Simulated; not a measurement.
## Zn₄Te₃O polymorphs, one row open

Computed with DFT PBE, scalar-relativistic, plane waves, PAW. All cells share a 420 eV cutoff and Γ-centred k meshes spaced about 0.3 Å⁻¹ or finer (0.25 for metals, 2π included). No spin polarisation.

These are static total energies at zero pressure. Rows are sorted by volume; energies count from the lowest form computed. Coordination counts O or Te atoms around Zn (for each partner element, those within 1.25 times its shortest distance or 1.15 times the sum of covalent radii, where it is the nearest in units of that sum or under 1.3; a plus sign parts groups by distance over the sum of covalent radii; a slash parts the counts of unlike sites).

| row | form | source | atoms | coordination | V (Å³/atom) | gap on mesh (eV) | ΔE (meV/atom) |
| --- | --- | --- | --- | --- | --- | --- | --- |
| 1 | I-42m | invented | 8 | Zn 4 | 24.0 | 0.31 | 0 |
| 2 | P-4m2 | invented | 8 | Zn 2+2/4 | 24.0 | 0.51 | 66 |
| 3 | P-43m | invented | 8 | Zn 4 | 24.3 | 0 | 75 |
| 4 | Pmm2 | invented | 8 | Zn 2+2/4 | 24.3 | 0 | 39 |
| 5 | P-43m | invented | 8 | Zn 4 | 36.3 | 1.21 | ? |

The cell of row 5:

Space group P-43m (No. 215). a = 6.624 Å, b = 6.624 Å, c = 6.624 Å, α = 90.00°, β = 90.00°, γ = 90.00°
| atom | site | symmetry | x | y | z |
| --- | --- | --- | --- | --- | --- |
| Zn | 4e | .3m | 0.1735 | 0.8265 | 0.8265 |
| Te | 3d | -42.m | 0.0000 | 0.5000 | 0.0000 |
| O | 1a | -43m | 0.0000 | 0.0000 | 0.0000 |

Task: How far above the lowest form does the open row lie?

Result: 122 meV/atom, which puts it above row 3, the highest in the table. Counting O or Te atoms around Zn, row 5 and the lowest form (row 1) both have Zn 4.

An observed structure of this formula, if there is one, may be missing.

These runs have no spin–orbit coupling, which can matter for Te. Kohn–Sham gaps at this level usually fall short of measured ones. The missing spin–orbit coupling can work the other way here. The zero gap of Pmm2, P-43m at 24.3 Å³/atom may come from the functional, which often closes small gaps. Cells relaxed within their symmetry can be saddle points. Some types were kept out of the candidates beforehand, so the set may lack a known form.

Run times: 10 of the runs behind this (PBE cell relaxation; inputs of 8 atoms) took 5.4 s to 4.6 min of wall time each (median 41 s), on one thread of Intel Xeon 6975P-C (Granite Rapids). Launch command: `dft run input.yaml --threads 1 --pin off --max-ram 2560MiB --backend cpu --events-out ev --progress --plain --runs-dir out`. The hosts were shared, and the program was a development build.
